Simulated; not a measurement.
ZrSc4F2 (P-3m1) at 2 levels of theory

One geometry, relaxed with PBE; plane waves with PAW potentials, scalar-relativistic. Collinear spin in the rows PBE; the others have none, so their zero moments are imposed. Gaps are the least over mesh and band path; pressure is positive in compression.

```cif
data_structure
_symmetry_space_group_name_H-M 'P 1'
_symmetry_Int_Tables_number 1
_cell_length_a 3.2553
_cell_length_b 3.2553
_cell_length_c 15.9283
_cell_angle_alpha 90.000
_cell_angle_beta 90.000
_cell_angle_gamma 120.000
_cell_volume 146.17
loop_
_atom_site_label
_atom_site_type_symbol
_atom_site_fract_x
_atom_site_fract_y
_atom_site_fract_z
_atom_site_occupancy
Zr1 Zr 0.00000 0.00000 0.00000 1
Sc1 Sc 0.00000 0.00000 0.32672 1
Sc2 Sc 0.00000 0.00000 0.67328 1
Sc3 Sc 0.33333 0.66667 0.16167 1
Sc4 Sc 0.66667 0.33333 0.83833 1
F1 F 0.66667 0.33333 0.39908 1
F2 F 0.33333 0.66667 0.60092 1
```

```json
{"level": "PBE", "cutoff (eV)": "420", "k mesh": "12×12×2", "gap (eV)": "0", "pressure (GPa)": "0.0", "largest moment (μB)": "0.30"}
```

Q: What comes out on the same cell with r2SCAN?

A:
| level | cutoff (eV) | k mesh | gap (eV) | pressure (GPa) | largest moment (μB) |
| --- | --- | --- | --- | --- | --- |
| r2SCAN | 500 | 12×12×2 | 0 | -0.3 | 0.00 |

The cell holds layers, chains or molecules and no dispersion correction was added, so their binding is poorly described. Spin polarisation was left out for ZrSc4F2 (a zero moment there is imposed), and a magnetic state may lie lower.

The structure comes from a proposed guess; another structure or a mixture of phases may lie lower.

Time and hardware: 4 of the runs behind this (inputs of 7 atoms) needed 53 s to 5.8 min of wall time each, on one thread of Intel Xeon at 2.7 GHz. Among them: r2SCAN single point, 2.8 min; PBE cell relaxation (2 runs), 53 s to 5.8 min each. Launch command: `dft run input.yaml --threads 1 --pin off --max-ram 2560MiB --backend cpu --events-out ev --progress --plain --runs-dir out`. This isn't a like-for-like benchmark. The hosts were shared, so the times are rough. The program was a development build.
